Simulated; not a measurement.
**Structure relaxation of Ag₃I**

All numbers below come from DFT PBE, scalar-relativistic, plane waves, PAW. Cutoff 420 eV, Γ-centred k mesh, Gaussian smearing, no spin polarisation in the final step.

Ag₃I was placed on the BiF3 (D0_3) structure type (Fm-3m, No. 225), with I in place of Bi, Ag in place of F, at a guessed volume.

```
CELL_PARAMETERS angstrom
0.00000 3.86590 3.86590
3.86590 0.00000 3.86590
3.86590 3.86590 0.00000
ATOMIC_POSITIONS crystal
Ag 0.50000 0.50000 0.50000
Ag 0.25000 0.25000 0.25000
Ag 0.75000 0.75000 0.75000
I 0.00000 0.00000 0.00000
```

Cell and atoms relax at zero pressure; the relaxation can't lower the symmetry of the start. After a coarse first stage the cell is made exact in the group found at 0.06 Å.

Energies over the elements count from the elements' standard structures at the same level, with no empirical corrections.

(1) What does it relax into?

(2) What are its volume, energy, density and gap?

## Answers

(1) It keeps Fm-3m (No. 225). The result has the BiF3 (D0_3) structure. Conventional cell: a = 7.123 Å. Ag on Wyckoff site b (1 atom of the primitive cell) is coordinated by 8 Ag at 3.08 Å and 6 I at 3.56 Å; around Ag on Wyckoff site c (2 atoms of the primitive cell) lie 4 Ag at 3.08 Å, 4 I at 3.08 Å and 6 Ag at 3.56 Å; I is coordinated by 8 Ag at 3.08 Å and 6 Ag at 3.56 Å.

Space group Fm-3m (No. 225). a = 7.123 Å, b = 7.123 Å, c = 7.123 Å, α = 90.00°, β = 90.00°, γ = 90.00°
| atom | site | symmetry | x | y | z |
| --- | --- | --- | --- | --- | --- |
| Ag | 4b | m-3m | 0.5000 | 0.0000 | 0.0000 |
| Ag | 8c | -43m | 0.2500 | 0.7500 | 0.7500 |
| I | 4a | m-3m | 0.0000 | 0.0000 | 0.0000 |

(2) The volume per atom is 22.58 Å³, the density is 8.28 g/cm³ and the energy over the elements is 0.321 eV/atom. The gap on the 10×10×10 mesh is 0.06 eV.

The final run used a 10×10×10 mesh on its 4-atom cell and 0.01 eV smearing. Spin–orbit coupling is left out. Symmetry constrained the relaxation, so the result can be a saddle point. The steps took roughly 40 core-seconds in all.

Cost: 3 runs of about 0.65 core-minutes in all, on AMD EPYC 7B13 (Zen 3) (shared hosts).